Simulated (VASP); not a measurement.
NaHg:

```
Na Hg
1.0
     3.94287    0.00000    0.00000
     0.00000    3.94287    0.00000
     0.00000    0.00000    3.61264
Na Hg
1 1
Direct
  0.00000 0.00000 0.00000
  0.50000 0.50000 0.00000
```

The cell was built by a generator and needn't be a form met in nature.

| Item | Value |
| --- | --- |
| Program | VASP 6.6.1 |
| Task | relaxation of cell and atoms |
| Functional | PBE |
| Potentials or basis | VASP PAW PBE potentials, release 64 (Na_pv, Hg) |
| Cutoff | 600 eV |
| k mesh | 7 × 7 × 7 |
| Occupations | fermi-dirac, width 0.05 eV |
| Spin | no spin polarisation |

At the start: pressure 4.5 GPa; volume 28.08 Å³/atom.

Q: Where does the relaxation end?

A: Over 11 steps the energy falls by 173.5 meV/atom and the volume is 30.79 Å³/atom (+9.7 %); space group P4/mmm (No. 123, to 0.05 Å).

Step by step:
```tsv
step	energy change (eV)	largest force (eV/Å)	pressure (GPa)	volume (Å³)
1	0.0000	0.0000	4.51	56.16
2	-0.2465	0.0000	0.95	62.69
3	-0.2978	0.0000	-0.17	66.48
4	-0.2821	0.0000	-1.39	74.21
5	-0.3071	0.0000	-0.77	69.51
6	-0.3073	0.0000	-0.72	69.11
7	-0.3209	0.0000	-0.62	67.59
8	-0.3413	0.0000	-0.38	64.29
9	-0.3317	0.0000	0.61	57.71
10	-0.3463	0.0000	-0.17	62.42
11	-0.3471	0.0000	-0.08	61.58
```

Final structure:
```yaml
crystal:
  lattice:
    - [4.45207, 0.00000, 0.00000]
    - [0.00000, 4.45207, 0.00000]
    - [0.00000, 0.00000, 3.10707]
  atoms:
    - { symbol: Na, position: [0.00000, 0.00000, 0.00000] }
    - { symbol: Hg, position: [0.50000, 0.50000, 0.00000] }
```

The PBE cell relaxation behind this (2 atoms in its input) took 4 min of wall time on one MPI rank of Intel Xeon Platinum 8375C (Ice Lake). Command: `mpirun -np 1 vasp_std > vasp.out`. The host was shared, so the time is rough.
